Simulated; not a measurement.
Level of theory: DFT PBE, scalar-relativistic, plane waves, PAW. All cells share a 420 eV cutoff and Γ-centred k meshes spaced at most about 0.3 Å⁻¹ (about 0.25 or finer for metals, 2π included). No spin polarisation.

Temperature and zero-point effects are left out.

Compare these two cells of Be₂Zn₃Te₅, each relaxed at this level.

A. Space group R-3m (No. 166), trigonal, a = 3.954 Å, c = 49.106 Å. Be is surrounded by 6 Te at 2.65–2.80 Å; Zn on a site of symmetry -3m is surrounded by 6 Te at 2.86 Å; around Zn on a site of symmetry 3m lie 6 Te at 2.81–2.95 Å; Te on a site of symmetry 3m has 6 Zn at 2.81–2.86 Å; Te on a second site of symmetry 3m is surrounded by 3 Be at 2.65 Å and 3 Zn at 2.95 Å; 1 more site not described.

B. Space group R-3m (No. 166), trigonal, a = 3.946 Å, c = 49.151 Å. Be has 6 Te at 2.70–2.72 Å; around Zn on a site of symmetry 3m lie 6 Te at 2.84–2.90 Å; Zn on a site of symmetry -3m is surrounded by 6 Te at 2.88 Å; Te on a site of symmetry -3m is surrounded by 6 Zn at 2.84 Å; around Te on a site of symmetry 3m lie 3 Be at 2.70 Å and 3 Zn at 2.90 Å; 1 more site not described.

Problem. Which arrangement of the elements on these sites is preferred, and by what margin?

Solution. They are level within the accuracy (3 meV/atom apart, with B the lower in these runs). The two share one framework of sites and differ in which element sits where. A has Be and Zn ordered on rock salt sites, space group R-3m (No. 166), 22.2 Å³/atom and no gap on its mesh; B has Be and Zn ordered on rock salt sites, space group R-3m (No. 166), 22.1 Å³/atom and no gap. Counting Te atoms around Be and Zn (those within 1.25 times the shortest such distance or 1.15 times the sum of covalent radii, 1.27 where that leaves under three), A and B both have Be 6, Zn 6. Both come from invented guesses.

The k mesh leaves some 4 meV/atom of noise in the energy of each metallic cell. Spin–orbit coupling, which can matter for Te, is left out. Cells relaxed within their symmetry can be saddle points.
